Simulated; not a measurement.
GeCl2, SnCl2, PbCl2: one prototype (2H monolayer), with Ge, Sn, Pb on the same site. Each was relaxed with r2SCAN in a PAW code, and the gaps are read on those cells (d direct, i indirect). All cells are spin-unpolarised, without nuclear motion, and some may be hypothetical.

(1) Order them by the HSE06 gap, smallest first (an overlap counts as negative).
A. PbCl2
B. GeCl2
C. SnCl2

(2) And by the lattice length a, shortest first.
A. PbCl2
B. SnCl2
C. GeCl2

Answers

(1) C (3.51 eV), B (3.73 eV), A (4.35 eV).

(2) C (3.741 Å), B (4.038 Å), A (4.130 Å).

Spin-orbit coupling is left out; in compounds of Pb, Bi, Tl or Hg it can lower a gap by up to about 1 eV, split its edges or invert the bands.

The meshes of the hybrids are coarse, so their gaps aren't converged to the digits shown.

Run times: 15 timed runs behind this needed 7.5 to 51 s of wall time each (median 17 s), on 2 threads of AMD EPYC 7R13 (Zen 3), plus one NVIDIA H100 GPU for 9 of the runs. Shared hosts; development build.
